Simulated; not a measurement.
## An added Si started as a split pair with an O atom in α-quartz SiO2, 73 atoms, charge −1

All numbers come from an electronic-structure code (PAW, plane waves, no spin–orbit coupling) at the single k point (¼, ¼, ¼) without its symmetry partners. The atoms were relaxed with PBEsol in a fixed cell; other functionals are single points on those atoms unless said otherwise. The valence top and gap of the host come from its small cell on a dense mesh, with the band extrema sought between the mesh points, lined up by the mean potential, PBEsol gap 5.72 eV, HSE06 gap 7.67 eV. The charge correction uses an assumed dielectric constant of 4.5.

Cell: a = 9.902 Å, b = 9.902 Å, c = 10.886 Å, α = 90.00°, β = 90.00°, γ = 120.00°.

Nearest atoms after relaxation, from the placed atom (for vacancies from the middle of the vacant sites): O at 1.73 Å, Si at 2.26 Å, Si at 2.46 Å, O at 2.85 Å, O at 2.88 Å, O at 2.89 Å, Si at 2.92 Å, O at 2.95 Å.

Chemical potentials μ are those of reference phases of the elements at zero temperature by the same functional (the usual solids, diamond for C, grey Sn, and the molecules H2, N2, O2, F2, Cl2, Br2 and S8).

| functional | E(defect) − E(host) − Σ nμ + q·E_VBM (eV) | monopole (eV) | alignment (eV) | formation energy at E_F = VBM (eV) | moment (μB) | wall time, shared host |
| --- | --- | --- | --- | --- | --- | --- |
| PBEsol | 9.55 | 0.47 | -0.27 | 9.75 | 1.0 | 10 min on 8 threads of Neoverse-V2 (relaxation) |
| HSE06 | 11.41 | 0.47 | -0.27 | 11.61 | 1.0 | 9.7 min on 8 threads of Neoverse-V2 |

HSE06 one-electron levels near the gap (the ten most localised at most), from the host's valence top, not corrected for the charge's images:

```csv
level (eV),spin,filling,atoms sharing it,element of the atom with most weight
0.27,up,1.00,5.3,O
0.28,down,1.00,4.8,O
0.42,up,1.00,6.9,O
0.48,down,1.00,4.0,O
0.57,up,1.00,8.1,O
0.84,down,1.00,7.8,Si
3.09,up,1.00,5.9,Si
3.35,down,1.00,5.8,Si
4.65,up,1.00,3.1,Si
7.00,down,0.00,3.8,Si
```

All elements are taken at their own reference at once; growth conditions shift these energies, within the limits that competing phases set.

One k point and a cell of this size can leave errors of several tenths of an eV in such numbers.

The added Si ends up within Si–Si bonding distance of the lattice, at 2.26 and 2.46 Å, while its closest O, at 1.73 Å, is farther away than in an ordinary Si–O bond of quartz. This suggests a locally reduced, oxygen-deficient site. The levels fit that picture: Si–Si bonding and non-bonding Si states lie above the O 2p valence top because Si is less electronegative than O. The filled pair at 3.09 and 3.35 eV is probably of this kind.

The extra electron makes the count odd, giving the moment of 1.0 μB. It occupies the Si-centred level at 4.65 eV, whose likely spin partner is empty at 7.00 eV; such a wide splitting is consistent with exchange in a compact orbital. The formation energy stays positive for any Fermi level in the gap with either functional, and the higher HSE06 value at the valence top probably reflects in part a lower valence edge. Without other charge states, neither an electron-trapping level nor the range where this charge is preferred can be assigned.
